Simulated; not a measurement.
## LuPO4 (zircon structure)

The computed numbers are results of r²SCAN, scalar-relativistic (no spin polarisation) in a plane-wave PAW code at 500 eV, Γ-centred 4×4×4 mesh, 0.05 eV Gaussian smearing; PAW files: the program's generated set soft_2.

```
P Lu O
1.0
    -3.39806    3.39806    2.97733
     3.39806   -3.39806    2.97733
     3.39806    3.39806   -2.97733
P Lu O
2 2 8
Direct
  0.50000 0.50000 0.00000
  0.25000 0.75000 0.50000
  0.75000 0.25000 0.50000
  0.00000 0.00000 0.00000
  0.16131 0.33794 0.82337
  0.58869 0.91206 0.67663
  0.23543 0.91206 0.32337
  0.51457 0.33794 0.17663
  0.66206 0.83869 0.17663
  0.08794 0.76457 0.67663
  0.08794 0.41131 0.32337
  0.66206 0.48543 0.82337
```

The start was a prototype's sites filled with these elements; the Crystallography Open Database holds the compound in this structure.

Path: Γ–X–M–Γ–Z | Z0–M | X–P–N–Γ, with Γ = (0.000, 0.000, 0.000), X = (0.000, 0.000, 0.500), M = (-0.500, 0.500, 0.500), Z = (0.442, 0.442, -0.442), Z0 = (-0.442, 0.558, 0.442), P = (0.250, 0.250, 0.250), N = (0.000, 0.500, 0.000) in reciprocal vectors of the calculation's cell.

Task: Is it a metal or an insulator, and if it has a gap, where are the band edges on this path?

Result: An insulator with a gap of 6.87 eV on the path, the valence band topping at Γ and the conduction band bottoming at Γ; the smallest direct gap is 6.87 eV.

Bands as a text map, energy in eV from the Fermi level (dashes), each leg drawn with the same width:
```
  5.57 |**  *  **********  *********   *************
  5.14 |******* *********** ************************
  4.71 | ****  * ******  ***********         ****** 
  4.29 |   *    *  ***  **                  *****   
  3.86 |********    *****           *********   ****
  3.43 |**             *                          **
  3.00 |                                            
  2.57 |                                            
  2.14 |                                            
  1.71 |                                            
  1.29 |                                            
  0.86 |                                            
  0.43 |                                            
  0.00 |--------------------------------------------
 -0.43 |                                            
 -0.86 |                                            
 -1.29 |                                            
 -1.71 |                                            
 -2.14 |                                            
 -2.57 |                                            
 -3.00 |                                            
 -3.43 |***           ******                 *******
 -3.86 |*****************  *************************
 -4.29 |*****  *********************  **************
 -4.71 |********************************************
 -5.14 |********************************************
 -5.57 |********************************************
 -6.00 |   *****    **    **        *************   
        Γ    X    M    Γ    ZZ     MX    P    N    Γ
```

Within 0.6 eV of the edges the projected states are 88 % O 2p at the top of the valence band and 71 % Lu 5d at the bottom of the conduction band. Crossing the gap moves an electron from the anion's filled p shell to the metal's empty orbitals, as in ionic insulators.

Kohn–Sham gaps of semilocal functionals lie under measured ones, often by a third or more. These numbers lack spin–orbit coupling.

Time and hardware: the r2SCAN single point behind this (12 atoms in its input) needed 28 s of wall time on 4 threads of Arm Neoverse V2, with a peak memory of 1.2 GiB. Command: `dft run input.yaml --threads 4 --pin off --max-ram 8192MiB --backend cpu --events-out ev --progress --plain --runs-dir out`. The host was shared with other jobs. The program was a development build.
